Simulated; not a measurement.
Method: DFT PBE, scalar-relativistic, plane waves, PAW, and for the lanthanide a 4f-in-core norm-conserving potential. The screen uses 690 eV, coarse Γ-centred meshes (up to 0.6 Å⁻¹ on the start cell), Gaussian smearing of 0.2 eV, tolerances of 0.08 eV/Å and 0.8 GPa and 16 steps at most, with the symmetry of each start kept. No spin polarisation. Energies are free energies per atom, good to about 0.1 eV/atom between metallic cells, end volumes are rough, and groups of ends are read at 0.1 Å.

Two unrelaxed guesses for CaTb₂F₂:

A.

```
Ca Tb F
1.0
     0.00000    2.68148    6.43848
     2.66827    0.00000    6.43848
     2.66827    2.68148    0.00000
Ca Tb F
1 2 2
Direct
  0.50000 0.50000 0.50000
  0.25000 0.25000 0.25000
  0.75000 0.75000 0.75000
  0.14280 0.14280 0.85720
  0.85720 0.85720 0.14280
```

B.

```
Ca Tb F
1.0
    -1.95164    1.95164    6.54543
     1.95164   -1.95164    6.54543
     1.95164    1.95164   -6.54543
Ca Tb F
1 2 2
Direct
  0.00000 0.00000 0.00000
  0.34090 0.34090 0.00000
  0.65910 0.65910 0.00000
  0.14490 0.14490 0.00000
  0.85510 0.85510 0.00000
```

**Question.** Does the order of the two change on relaxation?

**Answer.** As given, B is lower by 0.55 eV/atom. Relaxed, B is lower by 0.34 eV/atom, so the order holds. A goes from Fmmm at 18.4 Å³/atom to I4/mmm at 28.9 Å³/atom and gains 0.62 eV/atom. B goes from I4/mmm at 19.9 Å³/atom to I4/mmm at 21.9 Å³/atom and gains 0.41 eV/atom. The closest pair in A goes from Tb–F at 2.34 Å to Tb–F at 2.40 Å. The closest pair in B goes from Ca–F at 1.90 Å to Ca–F at 2.28 Å. At the end: counting F atoms around Ca and Tb (those within 1.25 times the shortest such distance or 1.15 times the sum of covalent radii, 1.27 where that leaves under three; the shortest distance is added where it exceeds 1.18 times the sum of covalent radii), A has Ca 10 from 4.0 Å, Tb 4 and B has Ca 2, Tb 4.

The lanthanide is trivalent by construction, without f bands, f moments or other valences.

Of two of the runs behind this (PBE cell relaxation; inputs of 5 atoms), the shorter needed 4.6 min of wall time and the longer 5.6 min, on one thread of Arm Neoverse N1. Launch command: `dft run input.yaml --threads 1 --pin off --max-ram 2816MiB --backend cpu --events-out ev --progress --plain --runs-dir out`. The hosts were shared, and the program was a development build.
